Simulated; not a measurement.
A free-standing GaSe-type monolayer of BO was relaxed with 5 functionals, cell and atoms free, the symmetry of the start kept (meshes: PBE 12×12×1, r2SCAN 12×12×1, PBEsol 12×12×1, LDA 12×12×1, HSE06 9×9×1). (Calculated; spin-unpolarised; the phase may be known or hypothetical.)

The HSE06 result:
```
CELL_PARAMETERS angstrom
2.42026 0.00000 0.00000
-1.21013 2.09601 0.00000
0.00000 0.00000 29.46832
ATOMIC_POSITIONS crystal
B 0.33333 0.66667 0.40331
B 0.33333 0.66667 0.34325
O 0.66667 0.33333 0.42239
O 0.66667 0.33333 0.32417
```
The sheet repeats along a and b alone.

The sheet's in-plane cell has a = 2.420 Å, b = 2.420 Å (γ = 120.0°), and its outermost atoms lie 2.89 Å apart along the normal. Around B lie 3 O at 1.51 Å and 1 B at 1.77 Å; around O lie 3 B at 1.51 Å.

**Question.** How does the cell change with LDA?

**Answer.** a = 2.407 Å; the area differs by -1.1 % from HSE06's. B is surrounded by 3 O at 1.50 Å and 1 B at 1.76 Å; O is surrounded by 3 B at 1.50 Å.

**Question.** How does the cell change with r2SCAN?

**Answer.** a = 2.431 Å; the area differs by +0.9 % from HSE06's. Around B lie 3 O at 1.51 Å and 1 B at 1.77 Å; around O lie 3 B at 1.51 Å.

**Question.** Held at the r2SCAN cell, what mean stress does LDA find, and does its sign point to its own minimum?

**Answer.** Yes. LDA -5.19 N/m, and its relaxed area is -2.0 % from r2SCAN's. Compression counts positive, so a positive stress asks for a larger cell.

Cost: 7 timed runs behind this (inputs of 4 atoms) needed 3.4 s to 2 min of wall time each (median 19 s), on 2 threads of AMD EPYC 7R13 (Zen 3), plus one NVIDIA H100 GPU for 5 of the runs. For example: LDA single point, 3.4 s on 2 threads; HSE06 relaxation, 2 min on one NVIDIA H100 GPU, with 2 threads. The times give a sense of scale, and aren't a controlled comparison. The hosts were shared, and the program was a development build.
